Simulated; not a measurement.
# Calculated quadrupolar parameters for Ti₆Ge₅ at a changed volume

The cell is a measured structure from the Crystallography Open Database (COD), relaxed with PBE at fixed cell and then changed (volume scaled by 1.06, ions relaxed).

Space group Ibam (No. 72); a = 8.1100, b = 17.2468, c = 5.3356 Å.

| site | Wyckoff | site symmetry | x | y | z |
| --- | --- | --- | --- | --- | --- |
| Ti1 | 8j | ..m | 0.1125 | 0.1413 | 0.0000 |
| Ti5 | 8j | ..m | 0.2417 | 0.4375 | 0.0000 |
| Ti9 | 8g | .2. | 0.5000 | 0.8084 | 0.2500 |
| Ge13 | 8j | ..m | 0.3001 | 0.2896 | 0.0000 |
| Ge17 | 8j | ..m | 0.4020 | 0.0686 | 0.0000 |
| Ge21 | 4a | 222 | 0.0000 | 0.0000 | 0.7500 |

One atom of each set is listed; the run and its k-mesh use a cell of 22 atoms with edges of 9.90, 9.90, 9.90 Å.

Method: Kohn–Sham DFT, PBE, plane waves and PAW, scalar-relativistic, 420 eV cutoff, Γ-centred 8×8×8 k-points, Fermi–Dirac smearing 0.05 eV.

Conventions: |V_zz| ≥ |V_yy| ≥ |V_xx|, η = (V_xx − V_yy)/V_zz, C_Q = eQV_zz/h.

47Ti: I = 5/2, Q = 302.0 mb; ⁷³Ge: I = 9/2, Q = -196.0 mb. Nuclear quadrupole moments: year-2017 set (Pyykkö).

```
site  atoms                                                    first shell  V_xx, V_yy, V_zz (10²¹ V/m²)     η  C_Q (MHz)
 Ti1      4                  7 Ge at 2.66–3.01 Å; also 7 Ti at 3.22–3.30 Å            -0.43, -1.61, 2.04  0.58       14.9
 Ti5      4                  7 Ge at 2.54–2.91 Å; also 4 Ti at 3.22–3.25 Å             0.46, 1.99, -2.44  0.63      -17.8
 Ti9      4                            6 Ge at 2.63–2.79 Å, 2 Ti at 2.67 Å             0.24, 3.04, -3.28  0.85      -24.0
Ge13      4                            9 Ti at 2.60–3.01 Å, 2 Ge at 3.11 Å            2.34, 8.31, -10.65  0.56       50.5
Ge17      4  7 Ti at 2.54–2.91 Å, 3 Ge at 2.85–3.11 Å; also 2 Ge at 3.57 Å            4.73, 6.10, -10.83  0.13       51.3
Ge21      2                            2 Ge at 2.67 Å, 8 Ti at 2.71–2.92 Å             0.41, 9.22, -9.63  0.92       45.6
```

At Ge17 V_zz points along its shortest bond, to Ti (within 10°).

The run finds no gap above 0.1 eV (a metal, or nearly one), so the gradients can move by 10 % or more with the k-mesh. At this changed cell the PBE pressure is -6 GPa.

Timing: the run behind this (22 atoms in its input) took 6.4 min of wall time on 4 threads of Arm Neoverse V2, with a peak memory of 5.1 GiB. The command was `dft run input.yaml --threads 4 --pin off --max-ram 8192MiB --backend cpu --events-out ev --progress --plain --runs-dir out`. The host was shared with other jobs. The program was a development build.
